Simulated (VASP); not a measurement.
Set up this calculation in VASP 6.6.1, as the native input.

```
Task                   : single point
Functional             : PBE
Potentials or basis    : VASP PAW PBE potentials, release 64 (C, F)
Cutoff                 : 400 eV
k mesh                 : 1 × 1 × 1
Occupations            : gaussian, width 0.01 eV
Spin                   : no spin polarisation
Further INCAR settings : ALGO = Fast; EDIFF = 1e-06; ISYM = 0
```

The structure of CF4 lies in POSCAR:

```
CF4                                     
1.0
   12.5430149288      0.0000000000      0.0000000000
    0.0000000000     13.0430149288      0.0000000000
    0.0000000000      0.0000000000     13.5430149288
  C               F             
     1     4
Selective dynamics
Direct
     0.4999999938000030    0.5038334516000020    0.5000000197999981   F   F   F
     0.4108550884694914    0.4697829927484808    0.4556695969359835   T   T   T
     0.4803397293119593    0.5202988281619083    0.5963033376919246   T   T   T
     0.5775192676855397    0.4332963784765294    0.4906425858729055   T   T   T
     0.5312876543123739    0.5919520174300607    0.4573850559088912   T   T   T
```

One way to write it, as run:

INCAR

```
PREC = Accurate ; ENCUT = 400
EDIFF = 1E-6 ; ISMEAR = 0
SIGMA = 0.01 ; LREAL = False
LASPH = True ; NELM = 100
ALGO = Fast ; ISIF = 2
LWAVE = False ; LCHARG = False
GGA = PE ; ISYM = 0
```

KPOINTS

```
regular mesh
0
Gamma
  1 1 1
```

Potentials or basis: VASP PAW PBE potentials, release 64 (C, F).

The run is started by

```console
$ cat potpaw_PBE.64/C/POTCAR potpaw_PBE.64/F/POTCAR > POTCAR
$ mpirun -np 1 vasp_gam > vasp.out
```

It gave:

The largest force is 0.004 eV/Å. The gap between the frontier levels is 9.93 eV.

Wall time 55 s on 1 thread of AMD EPYC 9R45 (Zen 5), on a shared host, peak memory 1.1 GiB.
